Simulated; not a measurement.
These are results of DFT PBE, scalar-relativistic, plane waves, PAW, not measurements. Each cell gets a short relaxation within its symmetry: 420 eV, a coarse mesh through Γ, smearing of 0.2 eV, at most 16 steps to 0.08 eV/Å and 0.8 GPa. No spin polarisation. Energies are free energies per atom, good to about 0.1 eV/atom between metallic cells, end volumes are rough, and groups of ends are read at 0.1 Å.

Two unrelaxed guesses for Zn₂Sb₃O₂:

A.

Space group R-3m:H (No. 166). a = 5.510 Å, b = 5.510 Å, c = 14.182 Å, α = 90.00°, β = 90.00°, γ = 120.00°
```json
{"atom": "Zn", "site": "3a", "symmetry": "-3m", "x": "0.0000", "y": "0.0000", "z": "0.0000"}
{"atom": "Zn", "site": "3b", "symmetry": "-3m", "x": "0.6667", "y": "0.3333", "z": "0.8333"}
{"atom": "Sb", "site": "9e", "symmetry": ".2/m", "x": "0.5000", "y": "0.0000", "z": "0.0000"}
{"atom": "O", "site": "6c", "symmetry": "3m", "x": "0.3333", "y": "0.6667", "z": "0.8815"}
```

B.

Space group P-3m1 (No. 164). a = 4.172 Å, b = 4.172 Å, c = 9.793 Å, α = 90.00°, β = 90.00°, γ = 120.00°
```json
{"atom": "Zn", "site": "2d", "symmetry": "3m.", "x": "0.3333", "y": "0.6667", "z": "0.6704"}
{"atom": "Sb", "site": "1b", "symmetry": "-3m.", "x": "0.0000", "y": "0.0000", "z": "0.5000"}
{"atom": "Sb", "site": "2c", "symmetry": "3m.", "x": "0.0000", "y": "0.0000", "z": "0.2416"}
{"atom": "O", "site": "2d", "symmetry": "3m.", "x": "0.3333", "y": "0.6667", "z": "0.5171"}
```

**Question.** Does the order of the two change on relaxation?

**Answer.** As given, A is lower by 0.34 eV/atom. Relaxed, B is lower by 0.17 eV/atom, so the order turns round. A goes from R-3m at 17.8 Å³/atom to R-3m at 20.8 Å³/atom and gains 0.63 eV/atom. B goes from P-3m1 at 21.1 Å³/atom to P-3m1 at 21.5 Å³/atom and gains 1.14 eV/atom. The closest pair in A goes from Sb–O at 2.31 Å to Sb–O at 2.28 Å. The closest pair in B goes from Zn–O at 1.50 Å to Zn–O at 1.91 Å. At the end: counting Sb or Zn atoms around O (for each partner element, those within 1.25 times its shortest distance or 1.15 times the sum of covalent radii, where it is the nearest in units of that sum or under 1.3; a plus sign parts groups by distance over the sum of covalent radii), A has O 3 and B has O 1+3. B holds Sb–Sb pairs (shortest 2.74 Å); in A the shortest Sb–Sb distance is 3.26 Å, near bonding range too. The lowest end among all the guesses of this search lies 0.19 eV/atom under the better of the two.

These runs have no spin–orbit coupling, which can matter for Sb.

Run times: two of the runs behind this (PBE cell relaxation; inputs of 7 atoms) needed 78 s of wall time each, on one thread of Arm Neoverse V2. Launch command: `dft run input.yaml --threads 1 --pin off --max-ram 2560MiB --backend cpu --events-out ev --progress --plain --runs-dir out`. The hosts were shared, and the program was a development build.
